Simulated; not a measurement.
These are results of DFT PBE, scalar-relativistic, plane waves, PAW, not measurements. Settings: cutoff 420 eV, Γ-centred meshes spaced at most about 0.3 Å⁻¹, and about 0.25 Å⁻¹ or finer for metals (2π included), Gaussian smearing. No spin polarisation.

Each guess is relaxed in cell and atoms at zero pressure, on a coarse mesh first where it starts far from rest and then on a converged one. The steps can't lower the symmetry of the start, but it can rise. Energies are static (0 K, no zero-point motion).

Two unrelaxed guesses for Al2GaP3:

A.

```
CELL_PARAMETERS angstrom
4.73862 0.00000 0.00000
-2.36931 4.10377 0.00000
0.00000 0.00000 5.52528
ATOMIC_POSITIONS crystal
Al 0.00000 0.00000 0.33061
Al 0.00000 0.00000 0.66939
Ga 0.00000 0.00000 0.00000
P 0.50000 0.00000 0.00000
P 0.00000 0.50000 0.00000
P 0.50000 0.50000 0.00000
```

B.

```
CELL_PARAMETERS angstrom
5.49099 0.00000 0.00000
-2.74550 4.75534 0.00000
0.00000 0.00000 4.27078
ATOMIC_POSITIONS crystal
Al 0.33333 0.66667 0.00000
Al 0.66667 0.33333 0.00000
Ga 0.00000 0.00000 0.00000
P 0.50000 0.00000 0.50000
P 0.50000 0.50000 0.50000
P 0.00000 0.50000 0.50000
```

Problem. Where do they end, and which end is lower?

Solution. B ends lower, by 0.73 eV/atom. A: P6/mmm at 17.9 Å³/atom → P6/mmm at 29.8 Å³/atom; B: P6/mmm at 18.6 Å³/atom → P6/mmm at 17.2 Å³/atom. Counting P atoms around Al and Ga (those within 1.25 times the shortest such distance or 1.15 times the sum of covalent radii, 1.27 where that leaves under three; the shortest distance is added where it exceeds 1.18 times the sum of covalent radii), the end of A has Al 6 from 3.6 Å, Ga 6 and the end of B has Al 6, Ga 12 from 3.4 Å. End of A. Conventional cell: a = 5.169 Å, c = 7.735 Å. Around Al lie 1 Ga at 2.49 Å and 1 Al at 2.75 Å; Ga is surrounded by 2 Al at 2.49 Å and 6 P at 2.58 Å; P is surrounded by 2 Ga at 2.58 Å and 4 P at 2.58 Å. End of B. Conventional cell: a = 5.300 Å, c = 4.240 Å. Al is surrounded by 6 P at 2.61 Å, 3 Al at 3.06 Å and 3 Ga at 3.06 Å; Ga has 6 Al at 3.06 Å and 12 P at 3.39 Å; P has 4 Al at 2.61 Å, 4 P at 2.65 Å and 4 Ga at 3.39 Å.

Ends held by symmetry can be saddle points. Neither end is the lowest form computed: that has Al and Ga ordered on zinc blende sites, space group P3m1 (No. 156) and lies 0.81 eV/atom below the better end. Even the lowest of the cells shown lies +0.25 eV/atom against the elements. Some candidate types were left out of the draw beforehand, so a known form may be missing.
